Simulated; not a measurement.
# BaTiO3 under strain — electric field gradients

The cell is a structure deposited in the COD, relaxed with PBE at fixed cell and then changed (z stretched by 1 %, ions relaxed).

```
Ba Ti O
1.0
     3.99980    0.00000    0.00000
     0.00000    3.99980    0.00000
     0.00000    0.00000    4.05818
Ba Ti O
1 1 3
Direct
  0.00000 0.00000 0.99498
  0.50000 0.50000 0.47904
  0.50000 0.50000 0.02608
  0.50000 0.00000 0.51395
  0.00000 0.50000 0.51395
```

Atoms are numbered from 1 in the order listed; like atoms form one site, named after its first atom.

Computed with an electronic-structure code: DFT, PBE, plane waves and PAW, scalar-relativistic, 420 eV cutoff, Γ-centred 8×8×8 k-points, Fermi–Dirac smearing 0.02 eV.

Conventions: |V_zz| ≥ |V_yy| ≥ |V_xx|, η = (V_xx − V_yy)/V_zz, C_Q = eQV_zz/h. Directions are in the Cartesian axes of the cell vectors above, for the atom listed; none is given where the gradient is under 0.02 or η is above 0.95.

```tsv
site	first atom	first shell	V_zz (10²¹ V/m²)	η	direction of V_zz (x, y, z)
Ba	1	12 O at 2.79–2.90 Å	-0.82	0.00	0.00 0.00 1.00
Ti	2	6 O at 1.84–2.22 Å	0.53	0.00	0.00 0.00 1.00
O3	3	2 Ti at 1.84–2.22 Å, angle 180°; also 4 Ba at 2.83 Å	1.56	0.00	0.00 0.00 1.00
O4	4	2 Ti at 2.00 Å, angle 172°; also 4 Ba at 2.79–2.90 Å	2.81	0.04	0.00 1.00 0.00
```

An axis of threefold or higher order runs through Ba, Ti and O3, so V_zz lies along it and η is zero. At O4 V_zz points along the line of its two bonds (within 1°).

Without spin–orbit coupling (the program notes it for Ba) the gradients can shift by some per cent, and by up to a factor of two, as the program warns.

Time and hardware: the run behind this (5 atoms in its input) took 53 s on one thread of Intel Xeon Platinum 8488C (Sapphire Rapids), with a peak memory of 0.56 GiB. Command: `dft run input.yaml --threads 1 --pin off --max-ram 3072MiB --backend cpu --events-out ev --progress --plain --runs-dir out`. The host was shared, and the program was a development build.
